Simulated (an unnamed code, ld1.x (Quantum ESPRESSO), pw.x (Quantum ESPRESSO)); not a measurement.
Sr (Z = 38): does the TM potential hold in the solid?

```json
{
 "Element": "strontium (Sr)",
 "Generator": "ld1.x (Quantum ESPRESSO) 7.5",
 "Type": "norm-conserving Troullier–Martins (Kleinman–Bylander form)",
 "Functional": "PBE",
 "Relativity": "scalar-relativistic",
 "Frozen core": "[Kr]",
 "Valence charge": "2",
 "Reference configuration": "4d0 5s1 5p1",
 "Partial waves": "5s (bound): rc 3.75 bohr; 4d (bound, empty): rc 2.05 bohr; 5p (bound): rc 4.20 bohr",
 "Local potential": "the p channel",
 "Core correction": "a·sin(br)/r model core inside 1.84 bohr"
}
```

Atomic tests: cutoffs needed: 6 Ry and 6 Ry (the cutoffs (Ry, on a coarse ladder) from which the occupation-weighted sum of valence levels, in a spherical-Bessel basis at the reference potential, stays within 10 and 1 mRy of its value at 400 Ry) The cutoffs count occupied waves only; the empty 4d level needs 18 Ry at the loose tolerance.; ghost test: no extra level below or beside the all-electron valence levels (s, d, p, f tested) (spherical-Bessel basis up to 400 Ry, 20 bohr box); largest excitation error: -106 meV (all-electron minus pseudo) for 4d1 5s0 5p0, out of 7 test configurations.

Crystal test: bcc Sr in pw.x 7.5, no spin, 10³ k-points, Fermi–Dirac smearing 0.01 Ry, cutoffs 50/200 Ry. The reference is all-electron LAPW (unnamed code) with the same functional, mesh and smearing; V0 and B0 come from Birch–Murnaghan fits to the pressures at five volumes. Errors are pseudo minus all-electron; Δ is the rms difference of the E(V) curves that follow from these fits, minima aligned, over ±6 % about the mean V0. Mesh and smearing are coarse, so the numbers serve the comparison and aren't converged zero-temperature values; the lattice is a test structure that the element need not adopt.

All-electron: a0 = 4.780 Å (V0 = 54.61 Å³/atom), B0 = 11.4 GPa.

How far does the potential miss the all-electron equation of state?

mean pressure error (GPa): +0.66. The pressure does not cross zero within the volumes sampled, so no fit is given. The largest radius (4.20 bohr) exceeds half the bond length (3.91 bohr), so the spheres overlap, which is one possible source of error among others. This is a poor potential for the solid. The logarithmic derivative shows an extra or strongly shifted pseudo pole above the reference energy (s near 1.29 Ry).

```tsv
V (Å³/atom)	P all-electron (GPa)	P pseudo (GPa)
51.857	0.64	1.46
53.221	0.31	1.04
54.586	0.01	0.66
55.951	-0.27	0.32
57.315	-0.51	0.01
```

At the middle volume, how do free energy and pressure move when the wave cutoff is lowered (ecutrho kept at four times it)?

```json
{"cutoff (Ry)": "22", "shift of F (meV/atom)": "+9.3", "shift of P (GPa)": "-0.08"}
{"cutoff (Ry)": "30", "shift of F (meV/atom)": "+1.3", "shift of P (GPa)": "-0.01"}
{"cutoff (Ry)": "40", "shift of F (meV/atom)": "+0.5", "shift of P (GPa)": "-0.00"}
```

The run at the middle volume (47 k-points, 6 iterations) took about 6.9 s on one core of a shared host (Neoverse-V2, 96 threads, 377 GiB, load 50).
